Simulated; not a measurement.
Theory: DFT PBE, scalar-relativistic, plane waves, PAW. All cells share a 420 eV cutoff and Γ-centred k meshes spaced about 0.3 Å⁻¹ or finer (0.25 for metals, 2π included). No spin polarisation.

Temperature and zero-point effects are left out.

Two forms of Hf2Ge3 were relaxed alike.

A.

Space group Pmmn:1 (No. 59). a = 3.801 Å, b = 3.818 Å, c = 12.605 Å, α = 90.00°, β = 90.00°, γ = 90.00°
```json
{"atom": "Hf", "site": "2a", "symmetry": "mm2", "x": "0.5000", "y": "0.5000", "z": "0.3282"}
{"atom": "Hf", "site": "2b", "symmetry": "mm2", "x": "0.0000", "y": "0.5000", "z": "0.0879"}
{"atom": "Ge", "site": "2b", "symmetry": "mm2", "x": "0.5000", "y": "0.0000", "z": "0.1283"}
{"atom": "Ge", "site": "2a", "symmetry": "mm2", "x": "0.0000", "y": "0.0000", "z": "0.2739"}
{"atom": "Ge", "site": "2b", "symmetry": "mm2", "x": "0.5000", "y": "0.0000", "z": "0.5007"}
```

B.

Space group P6_3/mmc (No. 194). a = 3.805 Å, b = 3.805 Å, c = 16.067 Å, α = 90.00°, β = 90.00°, γ = 120.00°
| atom | site | symmetry | x | y | z |
| --- | --- | --- | --- | --- | --- |
| Hf | 4f | 3m. | 0.3333 | 0.6667 | 0.3516 |
| Ge | 4f | 3m. | 0.3333 | 0.6667 | 0.5404 |
| Ge | 2b | -6m2 | 0.0000 | 0.0000 | 0.2500 |

Question: Which form is favoured at zero pressure, and by what margin per atom?

Answer: A is lower, by 169 meV/atom. A has space group Pmmn (No. 59), 18.3 Å³/atom and no gap on its mesh; B has space group P6_3/mmc (No. 194), 20.1 Å³/atom and no gap. Counting Ge atoms around Hf (those within 1.25 times the shortest such distance or 1.15 times the sum of covalent radii, 1.27 where that leaves under three; a plus sign parts nearer from farther groups; a slash parts the counts of unlike sites), A has Hf 5+2/8+2 and B has Hf 7. B holds Ge–Ge nets (shortest 2.55 Å); in A the shortest Ge–Ge distance is 2.64 Å, near bonding range too. The denser one is the lower, and pressure would at first widen the difference. Both come from trial cells of a structure search.

These runs have no spin–orbit coupling, which can matter for Hf. With atoms moved at random, A came back. B had no clear such test and can be a saddle point.

Wall times, where recorded: PBE cell relaxation (2 runs, 10 atoms), 2.5 to 5.8 min each on one thread; PBE phonon run, 12 min on 3 threads. They ran on Intel Xeon 6975P-C (Granite Rapids). Launch command of the longest: `dft run input.yaml --threads 3 --pin off --max-ram 7680MiB --backend cpu --events-out ev --progress --plain --runs-dir out`. Each time covers all that its run computed. The hosts were shared with other jobs. The program was a development build.
